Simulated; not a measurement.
Is this RbHg6 structure stable?

It was reached by relaxing an invented guess, and it needn't be the stable form of this composition.

Computed with DFT PBE, scalar-relativistic, plane waves, PAW. Cutoff 420 eV, Γ-centred 6×6×6 mesh (7-atom cell), Gaussian smearing of 0.10 eV, no spin polarisation.

```xyz
7
Lattice="0.0000 5.0881 5.0881 5.0881 0.0000 5.0881 5.0881 5.0881 0.0000" Properties=species:S:1:pos:R:3 pbc="T T T"
Rb    0.0000    0.0000    0.0000
Hg    2.5440    2.5440    5.0881
Hg    2.5440    5.0881    2.5440
Hg    2.5440    2.5440    0.0000
Hg    2.5440    0.0000    2.5440
Hg    5.0881    2.5440    2.5440
Hg    0.0000    2.5440    2.5440
```

The zero of energy is the elements' standard structures at the same level; no fitted shifts are applied. The references include crystalline Hg.

Q: These tests were run: energy against the elements; phonons at Γ. What do they show?

A:

| test | result |
| --- | --- |
| energy against the elements | −0.10 eV/atom |
| phonons at Γ | imaginary modes down to 7i cm⁻¹ |

It fails none of these tests outright. Other phases of the system weren't compared here, so this isn't yet thermodynamic stability. Phonons away from Γ weren't computed. Undecided within the accuracy: phonons at Γ.

These runs have no spin–orbit coupling, which can matter for Hg. The run for the phonons used a 6×6×6 k mesh and Fermi–Dirac smearing of 0.15 eV.

Wall times, where recorded: PBE single point (7 atoms), 1.3 s; PBE cell relaxation (7 atoms), 4.9 s; PBE phonon run, 90 s. They ran on 4 threads of Intel Xeon 6975P-C (Granite Rapids). Launch command: `dft run input.yaml --threads 4 --pin off --max-ram 8192MiB --backend cpu --events-out ev --progress --plain --runs-dir out`. This isn't a like-for-like benchmark. The hosts were shared, so the times are rough. The program was a development build.
